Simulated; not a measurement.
All numbers below come from an electronic-structure code, DFT PBE, scalar-relativistic, plane waves, PAW. All cells share a 420 eV cutoff and Γ-centred k meshes spaced about 0.3 Å⁻¹ or finer (0.25 for metals, 2π included). No spin polarisation in the final relaxations.

Temperature and zero-point effects are left out. All come from trial cells, and lower structures may exist.

**Question.** These unrelaxed guesses for Nb2SnB2O are each relaxed within their symmetry. Order them by the energy at which they end, lowest first.
1.

```
CELL_PARAMETERS angstrom
3.53747 0.00000 0.00000
-1.76873 3.06354 0.00000
0.00000 0.00000 7.88783
ATOMIC_POSITIONS crystal
Nb 0.00000 0.00000 0.31114
Nb 0.00000 0.00000 0.68886
Sn 0.00000 0.00000 0.00000
B 0.33333 0.66667 0.21683
B 0.66667 0.33333 0.78317
O 0.00000 0.00000 0.50000
```

2.

```
CELL_PARAMETERS angstrom
-2.53233 2.53233 4.08590
2.53233 -2.53233 4.08590
2.53233 2.53233 -4.08590
ATOMIC_POSITIONS crystal
Nb 0.72391 0.72391 0.00000
Nb 0.27609 0.27609 0.00000
Sn 0.00000 0.00000 0.00000
B 0.75000 0.25000 0.50000
B 0.25000 0.75000 0.50000
O 0.50000 0.50000 0.00000
```

**Answer.** 2 (ends in I4/mmm, 0 meV/atom), 1 (ends in P-3m1, 163 meV/atom).

A magnetic state wasn't ruled out in cells without spin, among them P-3m1. With atoms moved at random, I4/mmm (by 32 meV/atom) fell into a lower structure. Without a clear test, and held by symmetry: P-3m1.

Some structure types and database cells were kept out of the candidates from the start, so a known form may be missing.

Timing: 4 of the runs behind this (PBE cell relaxation; inputs of 6 atoms) took 23 s to 1.7 min of wall time each, on one thread of Arm Neoverse V1. Launch command: `dft run input.yaml --threads 1 --pin off --max-ram 2560MiB --backend cpu --events-out ev --progress --plain --runs-dir out`. The hosts were shared with other jobs. The program was a development build.
